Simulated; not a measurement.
Method: DFT PBE, scalar-relativistic, plane waves, PAW. Settings: cutoff 420 eV, Γ-centred meshes spaced at most about 0.3 Å⁻¹, and about 0.25 Å⁻¹ or finer for metals (2π included), Gaussian smearing. No spin polarisation.

These are static total energies at zero pressure.

Question: Order these relaxed structures of BaPt4I by energy, lowest first, with the energy over the lowest of them.
A.

```cif
data_structure
_symmetry_space_group_name_H-M 'P-6m2'
_symmetry_Int_Tables_number 187
_cell_length_a 5.9742
_cell_length_b 5.9742
_cell_length_c 4.2868
_cell_angle_alpha 90.000
_cell_angle_beta 90.000
_cell_angle_gamma 120.000
_cell_volume 132.50
loop_
_atom_site_label
_atom_site_type_symbol
_atom_site_symmetry_multiplicity
_atom_site_Wyckoff_symbol
_atom_site_fract_x
_atom_site_fract_y
_atom_site_fract_z
_atom_site_occupancy
Ba1 Ba 1 a 0.00000 0.00000 0.00000 1
Pt1 Pt 1 e 0.66667 0.33333 0.00000 1
Pt2 Pt 3 k 0.98397 0.49199 0.50000 1
I1 I 1 c 0.33333 0.66667 0.00000 1
```

B.

```cif
data_structure
_symmetry_space_group_name_H-M 'F-43m'
_symmetry_Int_Tables_number 216
_cell_length_a 7.9682
_cell_length_b 7.9682
_cell_length_c 7.9682
_cell_angle_alpha 90.000
_cell_angle_beta 90.000
_cell_angle_gamma 90.000
_cell_volume 505.91
loop_
_atom_site_label
_atom_site_type_symbol
_atom_site_symmetry_multiplicity
_atom_site_Wyckoff_symbol
_atom_site_fract_x
_atom_site_fract_y
_atom_site_fract_z
_atom_site_occupancy
Ba1 Ba 4 a 0.00000 0.00000 0.00000 1
Pt1 Pt 16 e 0.37478 0.12522 0.87478 1
I1 I 4 c 0.25000 0.25000 0.25000 1
```

C.

```cif
data_structure
_symmetry_space_group_name_H-M 'P4mm'
_symmetry_Int_Tables_number 99
_cell_length_a 5.0274
_cell_length_b 5.0274
_cell_length_c 6.2893
_cell_angle_alpha 90.000
_cell_angle_beta 90.000
_cell_angle_gamma 90.000
_cell_volume 158.96
loop_
_atom_site_label
_atom_site_type_symbol
_atom_site_symmetry_multiplicity
_atom_site_Wyckoff_symbol
_atom_site_fract_x
_atom_site_fract_y
_atom_site_fract_z
_atom_site_occupancy
Ba1 Ba 1 a 0.00000 0.00000 0.64888 1
Pt1 Pt 1 b 0.50000 0.50000 0.33524 1
Pt2 Pt 2 c 0.50000 0.00000 0.23743 1
Pt3 Pt 1 a 0.00000 0.00000 0.15791 1
I1 I 1 b 0.50000 0.50000 0.79143 1
```

Answer: A (0 meV/atom), C (83 meV/atom), B (130 meV/atom). Forms: A P-6m2; C P4mm; B F-43m. Counting Ba or Pt atoms around I (for each partner element, those within 1.25 times its shortest distance or 1.15 times the sum of covalent radii, where it is the nearest in units of that sum or under 1.3; a plus sign parts groups by distance over the sum of covalent radii): A has I 9+3; C has I 5+1; B has I 4+12. All come from invented guesses.

Spin–orbit coupling, which can matter for I and Pt, is left out. A magnetic state wasn't ruled out in cells without spin, among them P-6m2, P4mm, F-43m. Cells relaxed within their symmetry can be saddle points. Some candidate types were left out of the draw beforehand, so a known form may be missing.
